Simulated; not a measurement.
An input:

```yaml
crystal:
  lattice:
    - [2.752171349, 0.0, 0.0]
    - [0.0, 2.752171349, 0.0]
    - [0.0, 0.0, 2.752171349]
  atoms:
    - { symbol: Ag, position: [0.0, 0.0, 0.0] }
hamiltonian:
  xc: pbe
  pseudopotentials:
    kind: paw
    paw:
      Ag: "pseudopotentials/Ag.paw"
basis:
  ecutwfc: 420
  fft_grid_basis: typed
kpoints:
  mp_grid: { grid: [13, 13, 13], shift: [0, 0, 0] }
magnetization:
  spin_polarized: false
scf:
  occupations: { method: fermi_dirac, width: 0.1 }
  lower_state_search: "off"
output:
  stress: true
```

and its output:

```
Engine: dft, x86_64-unknown-linux-gnu
Pseudopotentials: kind: paw
Pseudopotential: Ag, paw, valence charge 19, recommended cutoff 420 eV (normal) 
Functional definition: PBE
  parameter kappa = 0.804
  parameter beta = 0.06672455060314922
  exchange = pbe_x(kappa = kappa, mu = beta*pi^2/3)
  correlation = pbe_c(beta = beta)
Crystal: 1 atoms, lattice volume = 20.846 Å³
Basis set: ecut = 420 eV, 437 PW (Γ)
Bands: 14, of which v1, the nominal top of the filled ones, is band 10 counted from 1 (9 counted from 0)
Symmetry: 48 space group operations
Space group: Pm-3m (ITA 221), of the structure as read, at distance tolerance 2.8e-5 Å
k-points: 84 of 2197
Non-local potential: Ag, projectors of the file, l = 0: 3, l = 1: 2, l = 2: 2, l = 3: 1
PAW form: soft (Blöchl's): semilocal exchange-correlation on the pseudo side does not see the compensation charge
PAW one-centre angular grid: Ag, 590 points (default); XC on 64 Gauss nodes
Initial density: superposition of atomic densities (neutral atoms: chi_scale 0, normalization atom), corrected by the library's trained network
Initial wavefunctions: pseudopotential atomic-orbital guess
Functional: x = pbe(κ = 0.804, μ = 0.2195149727645171), c = pbe(β = 0.06672455060314922)
SCF iter   1: F=—  HF=-7590.224161 eV  |F-HF|=—  |Δ(HF+E_count)|=         —  Δρ=1.27e-3  dr2=3.27e-4  ethr=1.77e-3  ⟨swp⟩=5.0  Hψ=5876  notcnv=0
SCF iter   2: F=—  HF=-7590.224423 eV  |F-HF|=—  |Δ(HF+E_count)|=   2.61e-4  Δρ=6.59e-4  dr2=1.01e-4  ethr=1.72e-6  ⟨swp⟩=2.0  Hψ=2299  notcnv=0
SCF iter   3: F=—  HF=-7590.224463 eV  |F-HF|=—  |Δ(HF+E_count)|=   4.01e-5  Δρ=1.62e-4  dr2=7.14e-6  ethr=5.33e-7  ⟨swp⟩=1.9  Hψ=1344  notcnv=0
SCF iter   4: F=—  HF=-7590.224455 eV  |F-HF|=—  |Δ(HF+E_count)|=   7.74e-6  Δρ=8.69e-5  dr2=1.28e-6  ethr=3.76e-8  ⟨swp⟩=2.0  Hψ=1631  notcnv=0
iter 5 did not close the SCF: its close was put off for the readings that it lacked (scf_convergence_deferred on its scf_iter line)
SCF iter   5: F=-7590.224455 eV  HF=-7590.224455 eV  |F-HF|=3.76e-9  |Δ(HF+E_count)|=   2.34e-7  Δρ=7.88e-6  dr2=9.61e-9  ethr=6.73e-9  ⟨swp⟩=2.5  Hψ=1793  notcnv=0
SCF iter   6: F=-7590.224455 eV  HF=-7590.224455 eV  |F-HF|=5.09e-11  |Δ(HF+E_count)|=  3.11e-10  Δρ=7.99e-7  dr2=8.17e-11  ethr=5.06e-11  ⟨swp⟩=1.5  Hψ=3526  notcnv=0
SCF 1 converged in 6 iterations: F = -7590.224455 eV  dr2 = 8.17e-11
SCF converged after 6 iterations
Free energy (F): -7590.224455 eV
Harris-Foulkes:  -7590.224455 eV  (|F-HF|=5.09e-11)
Internal energy: -7590.214092 eV  (E = F + TS)
E sigma→0 (E₀):  -7590.219273 eV
Entropy (-TS):   -0.010363 eV (-10.363 meV/atom)
Fermi energy:    13.205740 eV
--- Per-component energies (eV) ---
  E_band       = -306.023109
  E_kinetic    = 527.206334
  E_local      = -2595.809082  (includes V_loc(G=0)·N_el)
  E_nonlocal   = 80.314759
  E_hartree    = 1164.385450
  E_xc         = -184.275019
  E_vxc        = -234.055684  (∫ρ·V_xc dr)
  E_paw        = -3902.508164  (= ΣΔE_a)
  E_vpaw       = -412.450301  (= ΣTr[D̂ρ^β])
  E_aug_tail   = 0.000305  (compensation charges beyond the density's cutoff)
  E_ewald      = -2679.528674
  E_smearing   = -0.010363  (= −TS)
  E_closure    = 0.000000  (closes the sum)
  Σ components = -7590.224455   (vs F -7590.224455, Δ=0.00e0)
--- Stress (GPa, compression-positive) ---
       -0.104835      -0.000000       0.000000
       -0.000000      -0.104835       0.000000
        0.000000       0.000000      -0.104835
  P = ⅓ Tr σ = -0.1048 GPa (-1.048 kbar)
```

Command:

```sh
dft run input.yaml --threads 1 --pin off --max-ram 3584MiB --backend cpu --events-out ev --progress --plain --runs-dir out
```

On 1 thread of Intel(R) Xeon(R) Platinum 8259CL CPU @ 2.50GHz (Skylake/Cascade Lake) (shared host) this took about 1.6 s of wall time and 1.6 s of CPU time.
